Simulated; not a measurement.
# Structure optimisation: cobalt, beta-Sn type

Theory: DFT, PBEsol, plane waves (420 eV) with PAW, scalar-relativistic. The PAW files were generated under PBE, with cores re-solved for the functional.

k-point mesh 15×15×10, Fermi-Dirac smearing 0.1 eV, no spin polarisation. Cell and atoms relax.

Starting structure:

```yaml
crystal:
  lattice:
    - [-2.1999784191, 2.1999784191, 1.2011882168]
    - [2.1999784191, -2.1999784191, 1.2011882168]
    - [2.1999784191, 2.1999784191, -1.2011882168]
  atoms:
    - { symbol: Co, position: [0.0, 0.0, 0.0] }
    - { symbol: Co, position: [0.75, 0.25, 0.5] }
hamiltonian:
  xc: pbesol
  pseudopotentials:
    kind: paw
    paw:
      Co: "pseudopotentials/Co.paw"
basis:
  ecutwfc: 420
  fft_grid_basis: typed
kpoints:
  mp_grid: { grid: [15, 15, 10], shift: [0, 0, 0] }
magnetization:
  spin_polarized: false
scf:
  occupations: { method: fermi_dirac, width: 0.1 }
relax:
  max_steps: 60
  f_tol: 0.01
  cell: {}
```

**Question.** What cell does the relaxation end in?

**Answer.** Cmcm with a = 2.380 Å, b = 7.299 Å, c = 2.399 Å; 10.42 Å³ per atom against 11.63 at the start (-10.4 %).

The cell has left the beta-Sn structure type; it ends in Cmcm.

**Question.** How much energy does the relaxation gain?

**Answer.** 384.8 meV per atom.

Path of the relaxation (the plane waves are chosen anew near the end, which can shift the energy a little):

```json
{"step": "0", "E − E(final) (meV/atom)": "384.83", "V (Å³/atom)": "11.627", "P (GPa)": "-13.60", "max force (eV/Å)": "0.000"}
{"step": "1", "E − E(final) (meV/atom)": "350.73", "V (Å³/atom)": "11.185", "P (GPa)": "-6.48", "max force (eV/Å)": "0.000"}
{"step": "2", "E − E(final) (meV/atom)": "339.14", "V (Å³/atom)": "10.778", "P (GPa)": "1.92", "max force (eV/Å)": "0.000"}
{"step": "3", "E − E(final) (meV/atom)": "338.71", "V (Å³/atom)": "10.864", "P (GPa)": "0.02", "max force (eV/Å)": "0.000"}
{"step": "4", "E − E(final) (meV/atom)": "338.70", "V (Å³/atom)": "10.864", "P (GPa)": "0.01", "max force (eV/Å)": "0.000"}
{"step": "5", "E − E(final) (meV/atom)": "338.70", "V (Å³/atom)": "10.865", "P (GPa)": "0.00", "max force (eV/Å)": "0.001"}
{"step": "6", "E − E(final) (meV/atom)": "338.70", "V (Å³/atom)": "10.865", "P (GPa)": "0.00", "max force (eV/Å)": "0.002"}
{"step": "7", "E − E(final) (meV/atom)": "338.60", "V (Å³/atom)": "10.864", "P (GPa)": "0.00", "max force (eV/Å)": "0.008"}
{"step": "8", "E − E(final) (meV/atom)": "337.55", "V (Å³/atom)": "10.868", "P (GPa)": "-0.10", "max force (eV/Å)": "0.025"}
{"step": "9", "E − E(final) (meV/atom)": "315.64", "V (Å³/atom)": "10.828", "P (GPa)": "-0.09", "max force (eV/Å)": "0.140"}
{"step": "10", "E − E(final) (meV/atom)": "275.05", "V (Å³/atom)": "10.728", "P (GPa)": "0.53", "max force (eV/Å)": "0.209"}
{"step": "11", "E − E(final) (meV/atom)": "232.91", "V (Å³/atom)": "10.592", "P (GPa)": "1.87", "max force (eV/Å)": "0.095"}
{"step": "12", "E − E(final) (meV/atom)": "206.47", "V (Å³/atom)": "10.512", "P (GPa)": "2.76", "max force (eV/Å)": "0.300"}
{"step": "13", "E − E(final) (meV/atom)": "147.22", "V (Å³/atom)": "10.513", "P (GPa)": "-0.36", "max force (eV/Å)": "0.401"}
{"step": "14", "E − E(final) (meV/atom)": "70.22", "V (Å³/atom)": "10.337", "P (GPa)": "-1.02", "max force (eV/Å)": "0.345"}
{"step": "15", "E − E(final) (meV/atom)": "42.77", "V (Å³/atom)": "10.199", "P (GPa)": "1.52", "max force (eV/Å)": "0.132"}
{"step": "16", "E − E(final) (meV/atom)": "41.85", "V (Å³/atom)": "10.214", "P (GPa)": "0.46", "max force (eV/Å)": "0.008"}
{"step": "17", "E − E(final) (meV/atom)": "41.83", "V (Å³/atom)": "10.228", "P (GPa)": "-0.06", "max force (eV/Å)": "0.003"}
{"step": "18", "E − E(final) (meV/atom)": "41.82", "V (Å³/atom)": "10.227", "P (GPa)": "0.01", "max force (eV/Å)": "0.000"}
{"step": "19", "E − E(final) (meV/atom)": "10.96", "V (Å³/atom)": "10.227", "P (GPa)": "5.39", "max force (eV/Å)": "0.013"}
{"step": "20", "E − E(final) (meV/atom)": "1.39", "V (Å³/atom)": "10.355", "P (GPa)": "1.68", "max force (eV/Å)": "0.018"}
{"step": "21", "E − E(final) (meV/atom)": "0.45", "V (Å³/atom)": "10.412", "P (GPa)": "0.09", "max force (eV/Å)": "0.002"}
{"step": "22", "E − E(final) (meV/atom)": "0.44", "V (Å³/atom)": "10.415", "P (GPa)": "0.00", "max force (eV/Å)": "0.000"}
{"step": "23", "E − E(final) (meV/atom)": "0.01", "V (Å³/atom)": "10.415", "P (GPa)": "0.10", "max force (eV/Å)": "0.000"}
{"step": "24", "E − E(final) (meV/atom)": "0.01", "V (Å³/atom)": "10.419", "P (GPa)": "0.01", "max force (eV/Å)": "0.000"}
```

The k-point mesh keeps fewer symmetry operations than the starting structure has, so the cell can leave it.

Spin polarisation is off here; a magnetic state may lie lower.

The PBEsol relaxation behind this (2 atoms in its input) took 4 min (wall time) on 2 threads of Arm Neoverse V1. The host was shared with other jobs. The program was a development build.
